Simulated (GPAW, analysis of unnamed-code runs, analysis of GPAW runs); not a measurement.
## S on a Se site in ZnSe: local vibrational mode against experiment (GPAW)

Subject: S on a Se site in ZnSe. Wanted: its local vibrational mode, in one set-up (PBE, plane waves 500 eV, 32-site cell, measured lattice, k: 2x2x2 shifted). The model is a cell of 32 host atoms with 1 Se taken out and 1 S put in. The frequencies come from force constants among the defect atom and its neighbours, with the masses of the isotopes named. The measured lattice removes the functional's error in the volume.

What was measured. Threefold local mode of S: 297 cm⁻¹, by Infrared reflectivity with Kramers-Kronig analysis (ZnSe with ~1% S) (“Optical Studies of Lattice Vibration in II-VI Semiconducting Compounds”, 1968, M. Balkanski). The calculation is set beside it at the end.

Main program and level: GPAW 26.7.0; GPAW plane-wave PAW DFT, PBE; relaxation of all atoms of a defect supercell.

## (1) Starting point

The cell holds 32 atoms: 16 Zn, 15 Se and 1 S. Cell: a = 9.817 Å, b = 9.817 Å, c = 9.817 Å, α = 109.5°, β = 109.5°, γ = 109.5°. It derives from ZnSe (space group F-43m). Nearest the centre at fractional (0.500, 0.750, 0.500): S28 at 0.00 Å, Zn7 at 2.45 Å, Zn12 at 2.45 Å, Zn16 at 2.45 Å, Zn9 at 2.45 Å, Se29 at 4.01 Å, Se30 at 4.01 Å, Se27 at 4.01 Å.

The host's primitive cell comes from a first run (GPAW plane-wave PAW DFT, PBE; relaxation of all atoms of a defect-free cell): vectors of 4.008, 4.008 and 4.008 Å. That is 22.76 Å³ an atom. The supercell is built on it.

## (2) Relaxation, charge 0

Every later number rests on the structure around the defect, so the atoms are relaxed at the host's lattice first.

The input, run.py:

```python
import numpy as np
from ase.io import read, write
from ase.parallel import parprint, world
from gpaw import GPAW, PW
from ase.optimize import BFGS

atoms = read('POSCAR')
calc = GPAW(mode=PW(500),
            xc='PBE',
            kpts={'size': (2, 2, 2), 'gamma': False},
            occupations={'name': 'fermi-dirac', 'width': 0.01},
            nbands=152,
            convergence={'density': 1e-05, 'forces': 0.001},
            maxiter=150,
            symmetry={'point_group': False},
            txt='gpaw.txt')
atoms.calc = calc
opt = BFGS(atoms, trajectory='relax.traj', logfile='-')
done = opt.run(fmax=0.01, steps=80)
parprint('Converged:', done)
energy = atoms.get_potential_energy()
forces = atoms.get_forces()
parprint(f'Energy: {energy:.6f} eV, largest force {np.linalg.norm(forces, axis=1).max():.4f} eV/A')
calc.write('gs.gpw')
write('final.xyz', atoms)
for s in range(calc.get_number_of_spins()):
    parprint('Levels (eV), spin', s, calc.get_eigenvalues(kpt=0, spin=s)[-16:].round(3))
```

The input, POSCAR:

```
Zn Se S  Se
 1.0000000000000000
    -5.6676000000000002    5.6676000000000002   -5.6676000000000002
     5.6676000000000002    5.6676000000000002    5.6676000000000002
     5.6676000000000002   -5.6676000000000002   -5.6676000000000002
 Zn  Se  S   Se 
  16  11   1   4
Direct
 -0.0000000000000000  0.0000000000000000 -0.0000000000000000
 -0.0000000000000000  0.2500000000000000  0.7500000000000000
 -0.0000000000000000  0.5000000000000000  0.5000000000000000
 -0.0000000000000000  0.7500000000000000  0.2500000000000000
  0.2500000000000000  0.0000000000000000  0.7500000000000000
  0.2500000000000000  0.2500000000000000  0.5000000000000000
  0.2500000000000000  0.5000000000000000  0.2500000000000000
  0.2500000000000000  0.7500000000000000 -0.0000000000000000
  0.5000000000000000  0.0000000000000000  0.5000000000000000
  0.5000000000000000  0.2500000000000000  0.2500000000000000
  0.5000000000000000  0.5000000000000000 -0.0000000000000000
  0.5000000000000000  0.7500000000000000  0.7500000000000000
  0.7500000000000000  0.0000000000000000  0.2500000000000000
  0.7500000000000000  0.2500000000000000 -0.0000000000000000
  0.7500000000000000  0.5000000000000000  0.7500000000000000
  0.7500000000000000  0.7500000000000000  0.5000000000000000
 -0.0000000000000000  0.0000000000000000  0.7500000000000000
 -0.0000000000000000  0.2500000000000000  0.5000000000000000
 -0.0000000000000000  0.5000000000000000  0.2500000000000000
 -0.0000000000000000  0.7500000000000000 -0.0000000000000000
  0.2500000000000000  0.0000000000000000  0.5000000000000000
  0.2500000000000000  0.2500000000000000  0.2500000000000000
  0.2500000000000000  0.5000000000000000 -0.0000000000000000
  0.2500000000000000  0.7500000000000000  0.7500000000000000
  0.5000000000000000  0.0000000000000000  0.2500000000000000
  0.5000000000000000  0.2500000000000000 -0.0000000000000000
  0.5000000000000000  0.5000000000000000  0.7500000000000000
  0.5000000000000000  0.7500000000000000  0.5000000000000000
  0.7500000000000000  0.0000000000000000 -0.0000000000000000
  0.7500000000000000  0.2500000000000000  0.7500000000000000
  0.7500000000000000  0.5000000000000000  0.5000000000000000
  0.7500000000000000  0.7500000000000000  0.2500000000000000
```

The run is started by

```console
$ OMP_NUM_THREADS=1 mpirun -n 4 gpaw python run.py > stdout
```

The program printed:

```text
__  _  _
 | _ |_)|_||  |
 |__||  | ||/\| - 26.7.0

Input parameters:
  mode=PW(ecut=500.0),
  convergence={'density': 1e-05, 'forces': 0.001},
  kpts=MonkhorstPack(size=(2, 2, 2), gamma=False),
  maxiter=150,
  nbands=152,
  occupations=Occupations(name='fermi-dirac', width=0.01),
  symmetry=Symmetry(point_group=False),
  xc=XC(name='PBE')

Diagonalizing LCAO Hamiltonian
Converting LCAO to pw mode

                                 Se
                               Zn

                                    Zn
                          Se
                       Zn       Se
                            SZn
                   Se            S
                Zn  Zn         Zn Zn
                         Se            Se
                      Zn            Zn
            Se            Se  Se
                           Zn
               ZnSe          Zn SZn
                       Se
                    Zn
                         Se Se
                          Zn

Atoms  # Å, Bohr magnetons
|    | symbol |         x |         y |         z |    initial magnetic moments |
|----|--------|-----------|-----------|-----------|-----------------------------|
|  0 |     Zn |  0.000000 |  0.000000 |  0.000000 | ( 0.0000,  0.0000,  0.0000) |
|  1 |     Zn |  5.667600 | -2.833800 | -2.833800 | ( 0.0000,  0.0000,  0.0000) |
|  2 |     Zn |  5.667600 |  0.000000 |  0.000000 | ( 0.0000,  0.0000,  0.0000) |
|  3 |     Zn |  5.667600 |  2.833800 |  2.833800 | ( 0.0000,  0.0000,  0.0000) |
|  4 |     Zn |  2.833800 | -2.833800 | -5.667600 | ( 0.0000,  0.0000,  0.0000) |
|  5 |     Zn |  2.833800 |  0.000000 | -2.833800 | ( 0.0000,  0.0000,  0.0000) |
|  6 |     Zn |  2.833800 |  2.833800 |  0.000000 | ( 0.0000,  0.0000,  0.0000) |
|  7 |     Zn |  2.833800 |  5.667600 |  2.833800 | ( 0.0000,  0.0000,  0.0000) |
|  8 |     Zn |  0.000000 |  0.000000 | -5.667600 | ( 0.0000,  0.0000,  0.0000) |
|  9 |     Zn |  0.000000 |  2.833800 | -2.833800 | ( 0.0000,  0.0000,  0.0000) |
| 10 |     Zn |  0.000000 |  5.667600 |  0.000000 | ( 0.0000,  0.0000,  0.0000) |
| 11 |     Zn |  5.667600 |  2.833800 | -2.833800 | ( 0.0000,  0.0000,  0.0000) |
| 12 |     Zn | -2.833800 |  2.833800 | -5.667600 | ( 0.0000,  0.0000,  0.0000) |
| 13 |     Zn | -2.833800 |  5.667600 | -2.833800 | ( 0.0000,  0.0000,  0.0000) |
| 14 |     Zn |  2.833800 |  2.833800 | -5.667600 | ( 0.0000,  0.0000,  0.0000) |
| 15 |     Zn |  2.833800 |  5.667600 | -2.833800 | ( 0.0000,  0.0000,  0.0000) |
| 16 |     Se |  4.250700 | -4.250700 | -4.250700 | ( 0.0000,  0.0000,  0.0000) |
| 17 |     Se |  4.250700 | -1.416900 | -1.416900 | ( 0.0000,  0.0000,  0.0000) |
| 18 |     Se |  4.250700 |  1.416900 |  1.416900 | ( 0.0000,  0.0000,  0.0000) |
| 19 |     Se |  4.250700 |  4.250700 |  4.250700 | ( 0.0000,  0.0000,  0.0000) |
| 20 |     Se |  1.416900 | -1.416900 | -4.250700 | ( 0.0000,  0.0000,  0.0000) |
| 21 |     Se |  1.416900 |  1.416900 | -1.416900 | ( 0.0000,  0.0000,  0.0000) |
| 22 |     Se |  1.416900 |  4.250700 |  1.416900 | ( 0.0000,  0.0000,  0.0000) |
| 23 |     Se |  7.084500 |  1.416900 | -1.416900 | ( 0.0000,  0.0000,  0.0000) |
| 24 |     Se | -1.416900 |  1.416900 | -4.250700 | ( 0.0000,  0.0000,  0.0000) |
| 25 |     Se | -1.416900 |  4.250700 | -1.416900 | ( 0.0000,  0.0000,  0.0000) |
| 26 |     Se |  4.250700 |  1.416900 | -4.250700 | ( 0.0000,  0.0000,  0.0000) |
| 27 |      S |  4.250700 |  4.250700 | -1.416900 | ( 0.0000,  0.0000,  0.0000) |
| 28 |     Se | -4.250700 |  4.250700 | -4.250700 | ( 0.0000,  0.0000,  0.0000) |
| 29 |     Se |  1.416900 |  1.416900 | -7.084500 | ( 0.0000,  0.0000,  0.0000) |
| 30 |     Se |  1.416900 |  4.250700 | -4.250700 | ( 0.0000,  0.0000,  0.0000) |
| 31 |     Se |  1.416900 |  7.084500 | -1.416900 | ( 0.0000,  0.0000,  0.0000) |

Unit cell  # Å
| periodic |         x |         y |         z |  lengths |     angles |
|----------|-----------|-----------|-----------|----------|------------|
|      yes | -5.667600 |  5.667600 | -5.667600 | 9.816571 | 109.471221 |
|      yes |  5.667600 |  5.667600 |  5.667600 | 9.816571 | 109.471221 |
|      yes |  5.667600 | -5.667600 | -5.667600 | 9.816571 | 109.471221 |

Number of symmetries: 1
Symmetry operations  # r_c * U_cc + t_c -> r_c
|   | kind |            matrix            |
|---|------|------------------------------|
| 0 |  E   |  1, 0, 0,  0, 1, 0,  0, 0, 1 |

BZ-sampling:
  Number of BZ points: 8
  Number of IBZ points: 4

  Monkhorst-Pack size: [2, 2, 2]
  Monkhorst-Pack shift: [0, 0, 0]

K-points  # in reciprocal-cell coordinates
|   |                                coordinates |     weight |
|---|--------------------------------------------|------------|
| 0 | (  0.25000000,  -0.25000000,  -0.25000000) | 0.25000000 |
| 1 | (  0.25000000,  -0.25000000,   0.25000000) | 0.25000000 |
| 2 | (  0.25000000,   0.25000000,  -0.25000000) | 0.25000000 |
| 3 | (  0.25000000,   0.25000000,   0.25000000) | 0.25000000 |

Plane wave coefficients: 18528
Cutoff: 500.0 eV

Spin-components: 1 (collinear spins)
Bands:           152
Projectors:      176
Spin-degeneracy: 2
Datatype:        complex128

Density:
  Valence electrons: 288.0
  Components: 1
  Grid points: [54 54 54]
  Charge: 0.0  # |e|

Potential:
  Grid points: [54 54 54]

species:
  Zn:
    name:    Zinc
    Z:       30.0
    valence: 12
    core:    18
    charge:  0.0  # [|e|]
    compensation charges:
      type: gauss
      rc: 0.37  # [Å]
      lmax: 2
    cutoffs:
      filter: 2.14  # [Å]
      core: 2.28  # [Å]
    projectors
    | kind |    occ | energy [eV] | rcut [Å] |
    |------|--------|-------------|----------|
    |   4s |  2.000 |      -5.977 |    1.286 |
    |   4p |  0.000 |      -1.117 |    1.270 |
    |   3d | 10.000 |     -10.142 |    1.180 |
    |    s |        |      21.234 |    1.286 |
    |    p |        |      26.095 |    1.270 |
    |    d |        |      17.070 |    1.180 |

    Using partial waves for Zn as LCAO basis

  Se:
    name:    Selenium
    Z:       34.0
    valence: 6
    core:    28
    charge:  0.0  # [|e|]
    compensation charges:
      type: gauss
      rc: 0.27  # [Å]
      lmax: 2
    cutoffs:
      filter: 1.77  # [Å]
      core: 2.67  # [Å]
    projectors
    | kind |    occ | energy [eV] | rcut [Å] |
    |------|--------|-------------|----------|
    |   4s |  2.000 |     -17.277 |    0.847 |
    |   4p |  4.000 |      -6.512 |    1.005 |
    |    s |        |       9.935 |    0.847 |
    |    p |        |      20.699 |    1.005 |
    |    d |        |       0.000 |    0.847 |

    Using partial waves for Se as LCAO basis

  S:
[...]
| 27 |      S |  4.250699 |  4.250699 | -1.416901 | ( 0.0000,  0.0000,  0.0000) |
[...]
Unit cell  # Å
| periodic |         x |         y |         z |  lengths |     angles |
|----------|-----------|-----------|-----------|----------|------------|
|      yes | -5.667600 |  5.667600 | -5.667600 | 9.816571 | 109.471221 |
|      yes |  5.667600 |  5.667600 |  5.667600 | 9.816571 | 109.471221 |
|      yes |  5.667600 | -5.667600 | -5.667600 | 9.816571 | 109.471221 |

Initialization done in: 3.289 s

convergence criteria:
- Maximum integral of absolute [dens]ity change: 1e-05 electrons / valence electron
- Maximum change in the atomic [forces] across last 2 cycles: 0.001 eV/Ang OR
Maximum error relative to the maximum force is below inf
- Maximum [total energy] change in last 3 cyles: 0.0005 eV / valence electron
- Maximum integral of absolute [eigenst]ate change: 4e-08 eV^2 / valence electron
maximum number of iterations: 150

SCF iterations
|iter     | |      energy | eigst |  dens |force |
|---------|-|-------------|-------|-------|------|
|iter:   1| |  -98.399455c| -4.24 |       |      |
|iter:   2| |  -98.399455c| -5.18 | -4.19 |      |
|iter:   3| |  -98.399440c| -4.71 | -4.23 |      |
|iter:   4| |  -98.399438c| -5.47 | -4.55 |      |
|iter:   5| |  -98.399438c| -6.28 | -4.90 |      |
|iter:   6| |  -98.399438c| -7.16 | -5.27c|      |
|iter:   7| |  -98.399438c| -7.87c| -5.61c|-2.14 |
|iter:   8| |  -98.399438c| -7.80c| -5.97c|-3.62c|

Converged in 8 steps
SCF loop duration: 111.870 s (13.984 s/step)
Energy contributions relative to reference atoms: (reference = -1784191.828303)

Energy contributions:
  Kinetic:         198.751357
  Coulomb:        -169.531579
  Zero:             -0.704946
  External:          0.000000
  Xc:             -126.914271
  Entropy:          -0.000000
  Spinorbit:         0.000000
  ----------------------------
  Free energy:     -98.399438
  Extrapolated:    -98.399438

dipole moment: (102.877921, 102.877921, 19.487827)  # |e|*Ang

Fermi level: 4.717
Eigenvalues  # (at kpt = [0.250, -0.250, -0.250])
| band index |      eig [eV] | occ [0-2] |
|------------|---------------|-----------|
[...]
|        ... |               |           |
[...]
Gap: 3.115 eV
Transition (v -> c):
  (s=0, k=1, n=143, [0.25, -0.25, 0.25]) -> (s=0, k=1, n=144, [0.25, -0.25, 0.25])
No difference between direct/indirect transitions

Forces  # eV/Ang
|        x |        y |        z |
|----------|----------|----------|
[...]
Se
                               Zn

                                    Zn
                          Se
                        Zn      Se
                            SZn
                   Se            S
                 Zn Zn         Zn Zn
                         Se            Se
                      Zn            Zn
            Se            Se  Se
                           Zn   Se
               Zn Se         Zn  Zn
                       Se
                    Zn
                         Se Se
                          Zn

Atoms  # Å, Bohr magnetons
|    | symbol |         x |         y |         z |    initial magnetic moments |
|----|--------|-----------|-----------|-----------|-----------------------------|
[...]
|  8 |     Zn | -0.052778 | -0.052778 | -5.720378 | ( 0.0000,  0.0000,  0.0000) |
|  9 |     Zn |  0.002819 |  2.827776 | -2.839824 | ( 0.0000,  0.0000,  0.0000) |
| 10 |     Zn |  0.002819 |  5.673624 |  0.006024 | ( 0.0000,  0.0000,  0.0000) |
| 11 |     Zn |  5.614822 |  2.886578 | -2.781022 | ( 0.0000,  0.0000,  0.0000) |
| 12 |     Zn | -2.839824 |  2.830981 | -5.661576 | ( 0.0000,  0.0000,  0.0000) |
| 13 |     Zn | -2.836619 |  5.673624 | -2.839824 | ( 0.0000,  0.0000,  0.0000) |
| 14 |     Zn |  2.827776 |  2.827776 | -5.664782 | ( 0.0000,  0.0000,  0.0000) |
| 15 |     Zn |  2.886578 |  5.614822 | -2.781022 | ( 0.0000,  0.0000,  0.0000) |
[...]
| 23 |     Se |  7.069901 |  1.431499 | -1.422062 | ( 0.0000,  0.0000,  0.0000) |
| 24 |     Se | -1.411739 |  1.402301 | -4.265298 | ( 0.0000,  0.0000,  0.0000) |
| 25 |     Se | -1.416900 |  4.250700 | -1.416900 | ( 0.0000,  0.0000,  0.0000) |
| 26 |     Se |  4.255862 |  1.431499 | -4.236101 | ( 0.0000,  0.0000,  0.0000) |
| 27 |      S |  4.250700 |  4.250700 | -1.416901 | ( 0.0000,  0.0000,  0.0000) |
| 28 |     Se | -4.265299 |  4.245538 | -4.236101 | ( 0.0000,  0.0000,  0.0000) |
| 29 |     Se |  1.402301 |  1.402301 | -7.079337 | ( 0.0000,  0.0000,  0.0000) |
| 30 |     Se |  1.431499 |  4.255862 | -4.236101 | ( 0.0000,  0.0000,  0.0000) |
| 31 |     Se |  1.431499 |  7.069901 | -1.422062 | ( 0.0000,  0.0000,  0.0000) |

Unit cell  # Å
| periodic |         x |         y |         z |  lengths |     angles |
|----------|-----------|-----------|-----------|----------|------------|
|      yes | -5.667600 |  5.667600 | -5.667600 | 9.816571 | 109.471221 |
|      yes |  5.667600 |  5.667600 |  5.667600 | 9.816571 | 109.471221 |
|      yes |  5.667600 | -5.667600 | -5.667600 | 9.816571 | 109.471221 |

Initialization done in: 3.609 s

convergence criteria:
- Maximum integral of absolute [dens]ity change: 1e-05 electrons / valence electron
- Maximum change in the atomic [forces] across last 2 cycles: 0.001 eV/Ang OR
Maximum error relative to the maximum force is below inf
- Maximum [total energy] change in last 3 cyles: 0.0005 eV / valence electron
- Maximum integral of absolute [eigenst]ate change: 4e-08 eV^2 / valence electron
maximum number of iterations: 150

SCF iterations
|iter     | |      energy | eigst |  dens |force |
|---------|-|-------------|-------|-------|------|
|iter:   1| |  -98.399581c| -3.93 |       |      |
|iter:   2| |  -98.399579c| -4.86 | -3.92 |      |
|iter:   3| |  -98.399540c| -4.80 | -3.96 |      |
|iter:   4| |  -98.399539c| -5.43 | -4.46 |      |
|iter:   5| |  -98.399539c| -6.10 | -4.70 |      |
|iter:   6| |  -98.399539c| -6.44 | -5.02c|      |
|iter:   7| |  -98.399539c| -7.66c| -5.44c|-2.14 |
|iter:   8| |  -98.399539c| -7.47c| -5.72c|-3.52c|

Converged in 8 steps
SCF loop duration: 101.328 s (12.666 s/step)
Energy contributions relative to reference atoms: (reference = -1784191.828303)

Energy contributions:
  Kinetic:         198.752341
  Coulomb:        -169.532815
  Zero:             -0.704967
  External:          0.000000
  Xc:             -126.914099
  Entropy:          -0.000000
  Spinorbit:         0.000000
  ----------------------------
  Free energy:     -98.399539
  Extrapolated:    -98.399539

dipole moment: (102.892082, 102.892082, 19.501895)  # |e|*Ang

Fermi level: 4.717
Eigenvalues  # (at kpt = [0.250, -0.250, -0.250])
| band index |      eig [eV] | occ [0-2] |
|------------|---------------|-----------|
[...]
|        ... |               |           |
[...]
|        144 |         6.484 |     0.000 |
|        145 |         7.034 |     0.000 |
|        146 |         7.120 |     0.000 |
|        147 |         7.184 |     0.000 |
|        148 |         7.184 |     0.000 |
|        149 |         7.190 |     0.000 |
|        150 |         7.547 |     0.000 |
|        151 |         7.877 |     0.000 |

Gap: 3.115 eV
Transition (v -> c):
  (s=0, k=1, n=143, [0.25, -0.25, 0.25]) -> (s=0, k=1, n=144, [0.25, -0.25, 0.25])
No difference between direct/indirect transitions

Forces  # eV/Ang
|        x |        y |        z |
|----------|----------|----------|
[...]
| -0.00411 | -0.00152 | -0.00152 |  # Se  24
| -0.00003 |  0.00003 |  0.00004 |  # Se  25
| -0.00412 |  0.00150 |  0.00151 |  # Se  26
|  0.00002 |  0.00002 |  0.00002 |  # S   27
| -0.00150 |  0.00413 |  0.00152 |  # Se  28
| -0.00153 | -0.00153 | -0.00412 |  # Se  29
|  0.00150 | -0.00412 |  0.00151 |  # Se  30
|  0.00152 | -0.00151 |  0.00413 |  # Se  31

# Writing to gs.gpw (mode='')
```

Run time: 23 min. Hardware: 4 MPI ranks of Arm Neoverse V1, shared host; peak memory 2.8 GiB; 1.5 h of CPU time.

Step by step:

```csv
step,energy less that of the first step (eV)
0,0.0000
1,-0.0167
2,-0.0956
3,-0.0992
4,-0.1024
5,-0.1073
6,-0.1082
7,-0.1084
8,-0.1085
9,-0.1086
```

The atoms that moved most (Å):

```csv
atom,dx,dy,dz,length
Zn7,0.053,0.053,-0.053,0.091
Zn12,-0.053,0.053,0.053,0.091
Zn16,0.053,-0.053,0.053,0.091
Zn9,-0.053,-0.053,-0.053,0.091
Se17,-0.005,-0.015,0.015,0.021
Se29,-0.015,-0.005,0.015,0.021
Se30,-0.015,-0.015,0.005,0.021
Se24,-0.015,0.015,-0.005,0.021
```

Final coordinates:

```xyz
32
Lattice="-5.6676 5.6676 -5.6676 5.6676 5.6676 5.6676 5.6676 -5.6676 -5.6676" Properties=species:S:1:pos:R:3 pbc="T T T"
Zn    0.0060    0.0060    0.0028
Zn    5.6736   -2.8366   -2.8398
Zn    5.6736    0.0028    0.0060
Zn    5.6736    2.8278    2.8310
Zn    2.8310   -2.8398   -5.6616
Zn    2.8278    0.0028   -2.8398
Zn    2.8866    2.8866   -0.0528
Zn    2.8278    5.6736    2.8310
Zn   -0.0528   -0.0528   -5.7204
Zn    0.0028    2.8278   -2.8398
Zn    0.0028    5.6736    0.0060
Zn    5.6148    2.8866   -2.7810
Zn   -2.8398    2.8310   -5.6616
Zn   -2.8366    5.6736   -2.8398
Zn    2.8278    2.8278   -5.6648
Zn    2.8866    5.6148   -2.7810
Se    4.2455   -4.2653   -4.2361
Se    4.2507   -1.4169   -1.4169
Se    4.2455    1.4315    1.4023
Se    4.2507    4.2507    4.2507
Se    1.4023   -1.4117   -4.2653
Se    1.4315    1.4315   -1.4117
Se    1.4315    4.2455    1.4023
Se    7.0699    1.4315   -1.4221
Se   -1.4117    1.4023   -4.2653
Se   -1.4169    4.2507   -1.4169
Se    4.2559    1.4315   -4.2361
S     4.2507    4.2507   -1.4169
Se   -4.2653    4.2455   -4.2361
Se    1.4023    1.4023   -7.0793
Se    1.4315    4.2559   -4.2361
Se    1.4315    7.0699   -1.4221
```

Neighbours of S28 at the end:

```csv
atom,distance (Å)
Zn7,2.363
Zn16,2.363
Zn12,2.363
Zn9,2.363
Se27,3.987
Se31,3.987
Se17,3.987
Se29,3.987
Se22,3.987
Se32,3.987
Se24,3.987
Se23,3.987
Se19,3.987
Se30,3.987
Se21,3.987
Se25,3.987
```

From the first step to the last the energy fell by 0.109 eV, and the largest move was 0.09 Å (Zn7 and 3 other atoms alike).

(Part 1 of 2 ends here.)

[Logs are printed without paths, hosts, clocks, repeated set-up lines and the standing remarks that a program may print on its own settings, such as how far it seeks lower states.]

[Hosts, paths, dates, database ids (printed as entryN), source tags and the programs' standing remarks are cut or masked in the printed files.]

[For some hosts the program warned that the k-mesh of the response run may be too coarse for force constants and the static dielectric constant; such warnings are not shown here.]
